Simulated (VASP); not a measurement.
# Cs: nudged elastic band

Cs, defect, 15 atoms in the cell. PBE, nudged elastic band; PAW potentials Cs_sv (PBE set).

Path: a Cs atom hops into a neighbouring Cs vacancy; Moving images: 1.

## Input

INCAR.step1:
```
PREC = Normal
ENCUT = 250
EDIFF = 1E-6
ISMEAR = 1
SIGMA = 0.1
LREAL = F
LASPH = T
NELM = 100
ALGO = Normal
LWAVE = F
LCHARG = F
IBRION = 2
NSW = 100
ISIF = 2
EDIFFG = -0.02
POTIM = 0.5
KPAR = 4
```

INCAR.step3:
```
PREC = Normal
ENCUT = 250
EDIFF = 1E-6
ISMEAR = 1
SIGMA = 0.1
LREAL = F
LASPH = T
NELM = 100
ALGO = Normal
LWAVE = F
LCHARG = F
IBRION = 1
POTIM = 0.3
NSW = 100
EDIFFG = -0.05
SPRING = -5
IMAGES = 1
KPAR = 4
```

KPOINTS:
```
k-points
0
Gamma
  2 2 2
```

00/POSCAR:
```
Cs
1.0
    0.8881500000      8.6762640000      8.8277740000
    0.8881500000     -8.6762640000      8.8277740000
   12.0760440000      0.0000000000      0.0000000000
Cs
15
Direct
    0.6250000000      0.1250000000      0.8750000000
    0.1250000000      0.6250000000      0.8750000000
    0.1250000000      0.1250000000      0.3750000000
    0.3765052598      0.3765052598      0.1260356564
    0.6250000000      0.6250000000      0.8750000000
    0.6250000000      0.1250000000      0.3750000000
    0.8794572778      0.3683936187      0.1187133253
    0.1250000000      0.6250000000      0.3750000000
    0.3683936187      0.8794572778      0.1187133253
    0.3626911534      0.3626911534      0.6368395221
    0.6250000000      0.6250000000      0.3750000000
    0.8873088466      0.8873088466      0.1131604779
    0.8816063813      0.3705427222      0.6312866747
    0.3705427222      0.8816063813      0.6312866747
    0.8734947402      0.8734947402      0.6239643436
```

01/POSCAR:
```
Cs
1.0
    0.8881500000      8.6762640000      8.8277740000
    0.8881500000     -8.6762640000      8.8277740000
   12.0760440000      0.0000000000      0.0000000000
Cs
15
Direct
    0.6300311205      0.1355612732      0.8635240312
    0.1355612732      0.6300311205      0.8635240312
    0.1325802834      0.1325802834      0.3661483639
    0.3840859632      0.3840859632      0.1171844949
    0.6340863833      0.6340863833      0.8671849695
    0.6311053934      0.1366355462      0.3698093021
    0.8855619722      0.3800301427      0.1135233293
    0.1366355462      0.6311053934      0.3698093021
    0.3800301427      0.8855619722      0.1135233293
    0.2583327865      0.2583327865      0.7416673309
    0.6271794569      0.6271794569      0.3725857635
    0.8894877566      0.8894877566      0.1107469056
    0.8866365240      0.3811046944      0.6198100040
    0.3811046944      0.8866365240      0.6198100040
    0.8825807034      0.8825807034      0.6161488385
```

02/POSCAR:
```
Cs
1.0
    0.8881500000      8.6762640000      8.8277740000
    0.8881500000     -8.6762640000      8.8277740000
   12.0760440000      0.0000000000      0.0000000000
Cs
15
Direct
    0.6350622410      0.1461225465      0.8520480624
    0.1461225465      0.6350622410      0.8520480624
    0.1401605667      0.1401605667      0.3572967277
    0.3916666667      0.3916666667      0.1083333333
    0.6431727666      0.6431727666      0.8593699389
    0.6372107869      0.1482710923      0.3646186043
    0.8916666667      0.3916666667      0.1083333333
    0.1482710923      0.6372107869      0.3646186043
    0.3916666667      0.8916666667      0.1083333333
    0.1539744196      0.1539744196      0.8464951397
    0.6293589138      0.6293589138      0.3701715270
    0.8916666667      0.8916666667      0.1083333333
    0.8916666667      0.3916666667      0.6083333333
    0.3916666667      0.8916666667      0.6083333333
    0.8916666667      0.8916666667      0.6083333333
```

POSCAR.step1:
```
Cs
1.0
    0.8881500000      8.6762640000      8.8277740000
    0.8881500000     -8.6762640000      8.8277740000
   12.0760440000      0.0000000000      0.0000000000
Cs
15
Direct
    0.6250000000      0.1250000000      0.8750000000
    0.1250000000      0.6250000000      0.8750000000
    0.1250000000      0.1250000000      0.3750000000
    0.3750000000      0.3750000000      0.1250000000
    0.6250000000      0.6250000000      0.8750000000
    0.6250000000      0.1250000000      0.3750000000
    0.8750000000      0.3750000000      0.1250000000
    0.1250000000      0.6250000000      0.3750000000
    0.3750000000      0.8750000000      0.1250000000
    0.3750000000      0.3750000000      0.6250000000
    0.6250000000      0.6250000000      0.3750000000
    0.8750000000      0.8750000000      0.1250000000
    0.8750000000      0.3750000000      0.6250000000
    0.3750000000      0.8750000000      0.6250000000
    0.8750000000      0.8750000000      0.6250000000
```

POSCAR.step2:
```
Cs
1.0
    0.8881500000      8.6762640000      8.8277740000
    0.8881500000     -8.6762640000      8.8277740000
   12.0760440000      0.0000000000      0.0000000000
Cs
15
Direct
    0.6250000000      0.1250000000      0.8750000000
    0.1250000000      0.6250000000      0.8750000000
    0.1250000000      0.1250000000      0.3750000000
    0.3750000000      0.3750000000      0.1250000000
    0.6250000000      0.6250000000      0.8750000000
    0.6250000000      0.1250000000      0.3750000000
    0.8750000000      0.3750000000      0.1250000000
    0.1250000000      0.6250000000      0.3750000000
    0.3750000000      0.8750000000      0.1250000000
    0.1250000000      0.1250000000      0.8750000000
    0.6250000000      0.6250000000      0.3750000000
    0.8750000000      0.8750000000      0.1250000000
    0.8750000000      0.3750000000      0.6250000000
    0.3750000000      0.8750000000      0.6250000000
    0.8750000000      0.8750000000      0.6250000000
```

Commands (each step's output is kept before the next begins):
```
cat potpaw_PBE.64/Cs_sv/POTCAR > POTCAR
cp INCAR.step1 INCAR
cp POSCAR.step1 POSCAR
mpirun -np 8 vasp_std > vasp.out
cp POSCAR.step2 POSCAR
mpirun -np 8 vasp_std > vasp.out
# 00 and 02 hold the relaxed ends, the second shifted as a whole so that the mean position stays; the images between are interpolated (pair-distance (IDPP))
cp INCAR.step3 INCAR
mpirun -np 8 vasp_std > vasp.out
```

## Result

- Barrier (eV): 0.075
- Barrier of the reverse step (eV): 0.075
- Energy of the second end over the first (eV): 0.000
- Top of the path (share of its length): 0.50
- Length of the path (Å): 4.45
- Steps of the band: 1
- Ionic steps, all stages: 15
- Electronic steps, all stages: 129

Energy along the relaxed band:

| Image | Distance along the path (Å) | Energy above the first end (eV) | Slope along the path (eV/Å) | Largest force across the path (eV/Å) |
|---|---|---|---|---|
| 0 | 0.000 | 0.000 | relaxed end |  |
| 1 | 2.224 | 0.075 | 0.000 | 0.043 |
| 2 | 4.448 | 0.000 | relaxed end |  |

The cell is Cs (16 atoms) with one Cs atom missing.

The two ends have the same energy within 0.01 eV.

Limits: the cell holds 15 atoms, so the vacancy or interstitial meets its own images and the barrier isn't that of a lone defect; the middle image stays on the straight, symmetric line between the sites; a way around it wasn't tried; a single image in the middle can't show two humps with a dip between them, and says nothing of the springs; the first guess already met the force threshold, so the band hardly moved.

VASP 6.6.1 took 437 s on 8 cores (Intel Xeon Platinum 8488C (Sapphire Rapids)), a shared host.
